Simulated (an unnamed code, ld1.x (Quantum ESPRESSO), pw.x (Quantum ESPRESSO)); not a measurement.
**Equation-of-state test of one RRKJ potential (Hf (Z = 72))**

```json
{
  "Element": "hafnium",
  "Generator": "ld1.x (Quantum ESPRESSO) 7.5",
  "Type": "norm-conserving RRKJ (Kleinman–Bylander form)",
  "Functional": "PBE",
  "Relativity": "scalar-relativistic",
  "Frozen core": "[Xe] 4f14",
  "Valence charge": "4",
  "Reference configuration": "5d2 6s2 6p0",
  "Partial waves": "6p (bound, empty): rc 3.00 bohr; 5d (bound): rc 2.75 bohr; 6s (bound): rc 2.45 bohr",
  "Local potential": "the s channel",
  "Core correction": "none"
}
```

Crystal test: sc Hf in pw.x 7.5, no spin, 11³ k-points, Fermi–Dirac smearing 0.01 Ry, cutoffs 35/140 Ry. The reference is all-electron LAPW (unnamed code) with the same functional, mesh and smearing; V0 and B0 come from Birch–Murnaghan fits to the pressures at five volumes. Errors are pseudo minus all-electron; Δ is the rms difference of the E(V) curves that follow from these fits, minima aligned, over ±6 % about the mean V0. Mesh and smearing are coarse, so the numbers serve the comparison and aren't converged zero-temperature values; the lattice is a test structure that the element need not adopt.

All-electron: a0 = 2.920 Å (V0 = 24.89 Å³/atom), B0 = 72.2 GPa.

Task: How far does the potential miss the all-electron equation of state?

Result: mean pressure error (GPa): +2.40; a0 (Å): 2.953; a0 error (%): +1.15; B0 error (%): -7.2; Δ (meV/atom): 13.0. The largest radius (3.00 bohr) exceeds half the bond length (2.76 bohr), so the spheres overlap, which is one possible source of error among others. This is a poor potential for the solid.

| V (Å³/atom) | P all-electron (GPa) | P pseudo (GPa) |
| --- | --- | --- |
| 23.742 | 3.69 | 6.19 |
| 24.367 | 1.59 | 4.05 |
| 24.992 | -0.29 | 2.12 |
| 25.617 | -1.98 | 0.37 |
| 26.242 | -3.49 | -1.21 |

Task: At the middle volume, how do free energy and pressure move when the wave cutoff is lowered (ecutrho kept at four times it)?

Result:

```csv
cutoff (Ry),shift of F (meV/atom),shift of P (GPa)
16,+177.6,-6.09
21,+12.4,-0.50
28,+1.4,-0.03
```

Input at the middle volume:

```
&control
  calculation='scf', prefix='x', pseudo_dir='./', outdir='./tmp', tstress=.true., disk_io='none'
/
&system
  ibrav=0, nat=1, ntyp=1, ecutwfc=35, ecutrho=140, nbnd=9,
  occupations='smearing', smearing='fd', degauss=0.01
/
&electrons
  conv_thr=1e-09, mixing_beta=0.4, electron_maxstep=70
/
ATOMIC_SPECIES
Hf 1.0 Hf.UPF
CELL_PARAMETERS angstrom
  2.92370581 0.00000000 0.00000000
  0.00000000 2.92370581 0.00000000
  0.00000000 0.00000000 2.92370581
ATOMIC_POSITIONS crystal
Hf 0.0000 0.0000 0.0000
K_POINTS automatic
11 11 11 0 0 0
```

```bash
pw.x < Hf.scf.in > Hf.scf.out
```

Lines of the output:

```
Message from routine setup:
     using ibrav=0 with symmetry is DISCOURAGED, use correct ibrav instead
     lattice parameter (alat)  =       5.5250  a.u.
     unit-cell volume          =     168.6544 (a.u.)^3
     number of electrons       =         4.00
     number of Kohn-Sham states=            9
     kinetic-energy cutoff     =      35.0000  Ry
     charge density cutoff     =     140.0000  Ry
     scf convergence threshold =      1.0E-09
     Exchange-correlation= PBE
     number of k points=    56  Fermi-Dirac smearing, width (Ry)=  0.0100
     iteration #  1     ecut=    35.00 Ry     beta= 0.40
     total energy              =      -5.95970988 Ry
     estimated scf accuracy    <       0.00453916 Ry
     iteration #  2     ecut=    35.00 Ry     beta= 0.40
     total energy              =      -5.96107861 Ry
     estimated scf accuracy    <       0.00145920 Ry
     iteration #  3     ecut=    35.00 Ry     beta= 0.40
     total energy              =      -5.96164485 Ry
     estimated scf accuracy    <       0.00020298 Ry
     iteration #  4     ecut=    35.00 Ry     beta= 0.40
     total energy              =      -5.96177269 Ry
     estimated scf accuracy    <       0.00000143 Ry
     iteration #  5     ecut=    35.00 Ry     beta= 0.40
     total energy              =      -5.96177325 Ry
     estimated scf accuracy    <       0.00000097 Ry
     iteration #  6     ecut=    35.00 Ry     beta= 0.40
     total energy              =      -5.96177347 Ry
     estimated scf accuracy    <          1.0E-09 Ry
     iteration #  7     ecut=    35.00 Ry     beta= 0.40
     total energy              =      -5.96177348 Ry
     estimated scf accuracy    <          1.6E-09 Ry
     iteration #  8     ecut=    35.00 Ry     beta= 0.40
     the Fermi energy is     7.4197 ev
!    total energy              =      -5.96177348 Ry
     estimated scf accuracy    <          1.3E-10 Ry
     smearing contrib. (-TS)   =      -0.00745645 Ry
     The total energy is F=E-TS. E is the sum of the following terms:
     one-electron contribution =       4.28952397 Ry
     hartree contribution      =       0.06424102 Ry
     xc contribution           =      -2.09147869 Ry
     ewald contribution        =      -8.21660333 Ry
     convergence has been achieved in   8 iterations
          total   stress  (Ry/bohr**3)                   (kbar)     P=       21.17
     Message from routine punch:
     Nothing written, as per user request (disk_io='none')
```

The run at the middle volume (56 k-points, 8 iterations) took about 3.8 s on one core of a shared host (Neoverse-V1, 32 threads, 247 GiB, load 16).
